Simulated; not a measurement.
# LuPO4 (zircon): other levels of theory at one geometry

An exercise on one series of results from a longer session: the logs are not shown, and one member is left open.

Program: an electronic-structure code. Level of theory: DFT at several levels, plane waves, PAW. These are calculated values, not measurements.

1 further run of the same task is left out (it didn't finish).

### Starting point

It takes space group I4_1/amd (No. 141, tetragonal). The conventional cell has a = 6.882 Å, b = 6.882 Å, c = 5.997 Å, α = 90.00°, β = 90.00°, γ = 90.00°. P (site symmetry -4m2) has 4 O at 1.56 Å as nearest neighbours. Lu (site symmetry -4m2) has 8 O at 2.29 to 2.36 Å as nearest neighbours. O (site symmetry m) is surrounded by 1 P at 1.56 Å.

Coordinates:

```cif
data_structure
_symmetry_space_group_name_H-M 'I4_1/amd:1'
_symmetry_Int_Tables_number 141
_cell_length_a 6.8823
_cell_length_b 6.8823
_cell_length_c 5.9972
_cell_angle_alpha 90.000
_cell_angle_beta 90.000
_cell_angle_gamma 90.000
_cell_volume 284.06
loop_
_atom_site_label
_atom_site_type_symbol
_atom_site_symmetry_multiplicity
_atom_site_Wyckoff_symbol
_atom_site_fract_x
_atom_site_fract_y
_atom_site_fract_z
_atom_site_occupancy
P1 P 4 b 0.00000 0.00000 0.50000 1
Lu1 Lu 4 a 0.00000 0.50000 0.25000 1
O1 O 16 h 0.50000 0.32417 0.83697 1
```

This cell comes from an earlier session at PBE: 11.836 Å³/atom at 0.00 GPa, on a 6×6×6 mesh, mesh gap 5.83 eV.

Levels to run: PBE+SOC; r²SCAN; PBEsol; LDA. Hardware: 4 threads of Arm Neoverse V2, shared host.

The first run:

input.yaml reads:

```yaml
crystal:
  lattice:
    - [-3.4411420492, 3.4411420492, 2.9986043034]
    - [3.4411420492, -3.4411420492, 2.9986043034]
    - [3.4411420492, 3.4411420492, -2.9986043034]
  atoms:
    - { symbol: P, position: [0.5, 0.5, 0.0] }
    - { symbol: P, position: [0.25, 0.75, 0.5] }
    - { symbol: Lu, position: [0.75, 0.25, 0.5] }
    - { symbol: Lu, position: [0.0, 0.0, 0.0] }
    - { symbol: O, position: [0.1611392072, 0.3369697075, 0.8241694997] }
    - { symbol: O, position: [0.5888607928, 0.9130302925, 0.6758305003] }
    - { symbol: O, position: [0.2371997922, 0.9130302925, 0.3241694997] }
    - { symbol: O, position: [0.5128002078, 0.3369697075, 0.1758305003] }
    - { symbol: O, position: [0.6630302925, 0.8388607928, 0.1758305003] }
    - { symbol: O, position: [0.0869697075, 0.7628002078, 0.6758305003] }
    - { symbol: O, position: [0.0869697075, 0.4111392072, 0.3241694997] }
    - { symbol: O, position: [0.6630302925, 0.4871997922, 0.8241694997] }
basis:
  ecutwfc: 420
  ecutrho_ratio: 4
kpoints:
  mp_grid: { grid: [6, 6, 6] }
hamiltonian:
  xc: pbe
scf:
  occupations: { method: gaussian, width: 0.05 }
output:
  forces: true
  stress: true
  eigenvalues: true
  populations: true
  hubbard: { sites: [{ species: Lu, l: f }] }
  dos: { projected: true, de: 0.02 }
  write_density: true
  write_potential: true
  elf: true
  volumetric_format: npy
magnetization:
  noncollinear: true
  spin_orbit: true
```

Run with:

```sh
$ dft run input.yaml --threads 4 --pin off --max-ram 8192MiB --backend cpu --events-out ev --progress --plain --runs-dir out
```

Steps of the session up to this table: PBE+SOC; r²SCAN; PBEsol; LDA.

One of the session's tables, all rows but one given; the rest of the session is left out.

| level | gap on the mesh (eV) | pressure (GPa) |
| --- | --- | --- |
| PBE | 5.83 | 0.0 |
| LDA | 5.63 | -11.0 |
| PBEsol | 5.69 | -5.3 |
| PBE+SOC | 5.83 | -0.1 |
| r²SCAN | ? | ? |

Estimate the missing values for r²SCAN.

As computed: gap on the mesh (eV): 6.55; pressure (GPa): -6.1. In the column «gap on the mesh (eV)» it is the highest.

The pressure runs from -11.0 GPa (LDA) to 0.0 GPa (PBE); a negative pressure means that level wants a smaller cell, a positive one a larger cell. The gap is widest with r²SCAN (6.55 eV) and narrowest with LDA (5.63 eV). Total energies of different levels have different zeros and can't be compared.

Wall times with 12 atoms in the input: LDA single point, 7.5 s; PBEsol single point, 7.6 s; r2SCAN single point, 15 s; PBE single point, 31 s; PBE single point with spin-orbit coupling, 77 s. They ran on 4 threads of Arm Neoverse V2. Each time covers all that its run computed. The machines were shared with other jobs. The program was a development build.
